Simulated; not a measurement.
# Calculated field gradients at the nuclei for Tl₂MoO₄

The cell is a diffraction structure from the COD, its atoms then relaxed with PBE in this cell.

```cif
data_Tl2MoO4
_symmetry_space_group_name_H-M 'P-3m1'
_symmetry_Int_Tables_number 164
_cell_length_a 6.2660
_cell_length_b 6.2660
_cell_length_c 8.1030
_cell_angle_alpha 90.000
_cell_angle_beta 90.000
_cell_angle_gamma 120.000
loop_
_atom_site_label
_atom_site_type_symbol
_atom_site_symmetry_multiplicity
_atom_site_Wyckoff_symbol
_atom_site_fract_x
_atom_site_fract_y
_atom_site_fract_z
Tl1 Tl 1 a 0.0000 0.0000 0.0000
Tl2 Tl 1 b 0.0000 0.0000 0.5000
Tl3 Tl 2 d 0.6667 0.3333 0.1688
Mo Mo 2 d 0.6667 0.3333 0.6857
O7 O 2 d 0.6667 0.3333 0.4665
O9 O 6 i 0.1794 0.8206 0.2389
```

One atom of each set is listed.

Computed with an electronic-structure code: DFT, r2SCAN, plane waves and PAW (field gradients read without the response of the frozen cores, which leaves them typically 4 to 6 % off), scalar-relativistic, 500 eV cutoff, Γ-centred 4×4×3 k-points, Fermi–Dirac smearing 0.02 eV.

C_Q = eQV_zz/h, which is 24.18 MHz for Q = 1 b and V_zz = 10²¹ V/m²; η = (V_xx − V_yy)/V_zz.

⁹⁷Mo: I = 5/2, Q = 255.0 mb; ¹⁷O: I = 5/2, Q = -25.58 mb. Quadrupole moments are those of Pyykkö's year-2017 table.

Task: Give the quadrupolar parameters of the distinct sites.

Result: 

```json
{"site": "Tl1", "atoms": "1", "first shell": "6 O at 2.75 Å", "V_xx, V_yy, V_zz (10²¹ V/m²)": "3.50, 3.50, -6.99", "η": "0.00", "C_Q (MHz)": "–"}
{"site": "Tl2", "atoms": "1", "first shell": "6 O at 2.88 Å", "V_xx, V_yy, V_zz (10²¹ V/m²)": "4.21, 4.21, -8.41", "η": "0.00", "C_Q (MHz)": "–"}
{"site": "Tl3", "atoms": "2", "first shell": "1 O at 2.41 Å; also 6 O at 3.19 Å", "V_xx, V_yy, V_zz (10²¹ V/m²)": "10.26, 10.26, -20.5", "η": "0.00", "C_Q (MHz)": "–"}
{"site": "Mo", "atoms": "2", "first shell": "4 O at 1.78 Å", "V_xx, V_yy, V_zz (10²¹ V/m²)": "0.73, 0.73, -1.45", "η": "0.00", "C_Q (MHz)": "-8.96"}
{"site": "O7", "atoms": "2", "first shell": "1 Mo at 1.78 Å; also 1 Tl at 2.41 Å", "V_xx, V_yy, V_zz (10²¹ V/m²)": "-1.61, -1.61, 3.23", "η": "0.00", "C_Q (MHz)": "-2.00"}
{"site": "O9", "atoms": "6", "first shell": "1 Mo at 1.78 Å; also 4 Tl at 2.75–3.19 Å", "V_xx, V_yy, V_zz (10²¹ V/m²)": "-0.41, -0.93, 1.34", "η": "0.39", "C_Q (MHz)": "-0.830"}
```

An axis of threefold or higher order runs through Tl1, Tl2, Tl3, Mo and O7, so V_zz lies along it and η is zero. At O9 V_zz points along its bond to Mo (within 9°).

Tl has no stable isotope with a ground-state quadrupole moment in the table, so no C_Q is given.

The largest force is 0.4 eV/Å, so the atoms aren't at the calculated equilibrium and relaxing them would move these values. Spin–orbit coupling is left out, which by the program's warning shifts gradients at and beside heavy atoms such as Tl by some per cent, and by up to a factor of two. The database entry as given showed forces above 3 eV/Å or a pressure above 30 GPa, though relaxing it moves no atom far.

Hardware: 1 thread of Intel Xeon Platinum 8488C (Sapphire Rapids) (x86_64; 16 cores open to the job, memory cap 3.0 GiB, no GPU), a shared host with a load of 0.2 a core. Wall time 24 s, CPU time 23 s, peak memory 1.2 GiB.
